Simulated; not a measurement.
The elements of this relaxed trial crystal are hidden behind letters.

```
lattice vectors (Å)
   4.3983    0.0000    0.0000
   0.0000    4.3983    0.0000
   0.0000    0.0000   12.4214
fractional positions
X 0.0000 0.0000 0.5000
Z 0.0000 0.0000 0.0000
Z 0.5000 0.5000 0.2496
Z 0.5000 0.5000 0.7504
Q 0.5000 0.0000 0.1248
Q 0.0000 0.5000 0.3748
Q 0.5000 0.0000 0.6252
Q 0.0000 0.5000 0.8752
```

Level of theory: DFT PBE, scalar-relativistic, plane waves, PAW. Plane waves to 420 eV, an 8×8×4 mesh through Γ for the 8-atom cell and 0.10 eV Gaussian smearing; no spin polarisation.

* Space group: P-4m2 (No. 115)
* Conventional cell: a = 4.398 Å, c = 12.421 Å
* Volume per atom: 30.04 Å³
* Density: 5.00 g/cm³
* Formation energy: −0.17 eV/atom
* Gap on the 8×8×4 mesh of the 8-atom cell: 0.05 eV by band count, less than the smearing, so the run treats it as a metal

Energies are uncorrected and count from the elements' standard states at the same level.

Problem. X is a p-block element of period 3, Z is a p-block element of period 4 and Q is a p-block element of period 5. Which elements are they?

Solution. X = Al, Z = Ga, Q = Sb, so the formula is AlGa3Sb4. Density times volume gives a mean mass of 5.00 × 30.04/1.6605 = 90.5 u per atom, and this set has 90.4 u. Around Al lie 4 Sb at 2.69 Å; Ga on a site of symmetry -4m2 has 4 Sb at 2.69 Å; Sb on its first site has 4 Ga at 2.69 Å; 2 more sites not described. Other sets within the hints have nearly the same mass, so mass alone doesn't settle it; this one was computed.

Spin–orbit coupling, which can matter for Sb, is left out. Symmetry constrained the relaxation, so the result can be a saddle point.

Wall-clock times with 8 atoms in the input, where recorded: PBE single point, 6.8 s; PBE cell relaxation (2 runs), 58 s to 2.8 min each. They ran on one thread of Intel Xeon 6975P-C (Granite Rapids). Launch command: `dft run input.yaml --threads 1 --pin off --max-ram 2560MiB --backend cpu --events-out ev --progress --plain --runs-dir out`. The times give a sense of scale, and aren't a controlled comparison. The hosts were shared, so the times are rough. The program was a development build.
